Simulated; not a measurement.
## Structure relaxation of YCu₃

All numbers below come from DFT PBE, scalar-relativistic, plane waves, PAW. Cutoff 420 eV, Γ-centred k mesh, Gaussian smearing, no spin polarisation in the final step.

The start puts YCu₃ on the A15 structure type (Pm-3n, No. 223), with Y in place of Si, Cu in place of Cr, at a guessed volume.

```yaml
crystal:
  lattice:
    - [5.12783, 0.00000, 0.00000]
    - [0.00000, 5.12783, 0.00000]
    - [0.00000, 0.00000, 5.12783]
  atoms:
    - { symbol: Y, position: [0.00000, 0.00000, 0.00000] }
    - { symbol: Y, position: [0.50000, 0.50000, 0.50000] }
    - { symbol: Cu, position: [0.00000, 0.50000, 0.25000] }
    - { symbol: Cu, position: [0.00000, 0.50000, 0.75000] }
    - { symbol: Cu, position: [0.25000, 0.00000, 0.50000] }
    - { symbol: Cu, position: [0.75000, 0.00000, 0.50000] }
    - { symbol: Cu, position: [0.50000, 0.75000, 0.00000] }
    - { symbol: Cu, position: [0.50000, 0.25000, 0.00000] }
```

Cell and atoms relax at zero pressure; the relaxation can't lower the symmetry of the start.

Energies over the elements count from the elements' standard structures at the same level, with no empirical corrections.

Task: What does it relax into?

Result: It keeps Pm-3n (No. 223). The result has the A15 structure. Conventional cell: a = 5.072 Å. Around Y lie 12 Cu at 2.84 Å; Cu is coordinated by 2 Cu at 2.54 Å, 4 Y at 2.84 Å and 8 Cu at 3.11 Å.

```cif
data_structure
_symmetry_space_group_name_H-M 'Pm-3n'
_symmetry_Int_Tables_number 223
_cell_length_a 5.0716
_cell_length_b 5.0716
_cell_length_c 5.0716
_cell_angle_alpha 90.000
_cell_angle_beta 90.000
_cell_angle_gamma 90.000
_cell_volume 130.45
loop_
_atom_site_label
_atom_site_type_symbol
_atom_site_symmetry_multiplicity
_atom_site_Wyckoff_symbol
_atom_site_fract_x
_atom_site_fract_y
_atom_site_fract_z
_atom_site_occupancy
Y1 Y 2 a 0.00000 0.00000 0.00000 1
Cu1 Cu 6 c 0.00000 0.50000 0.25000 1
```

Task: What are its volume, energy, density and gap?

Result: The volume per atom is 16.31 Å³. The density is 7.12 g/cm³, the energy over the elements is -0.12 eV/atom and the gap on the 8×8×8 mesh is 0 eV (a metal).

The final run used a 8×8×8 mesh on its 8-atom cell and 0.10 eV smearing. For metals, differences of a few meV/atom aren't resolved. A structure relaxed within its symmetry needn't be a true minimum.

Cost: 2 runs of about 1.4 core-minutes in all, on Intel Xeon Platinum 8581C (Emerald Rapids) (shared hosts).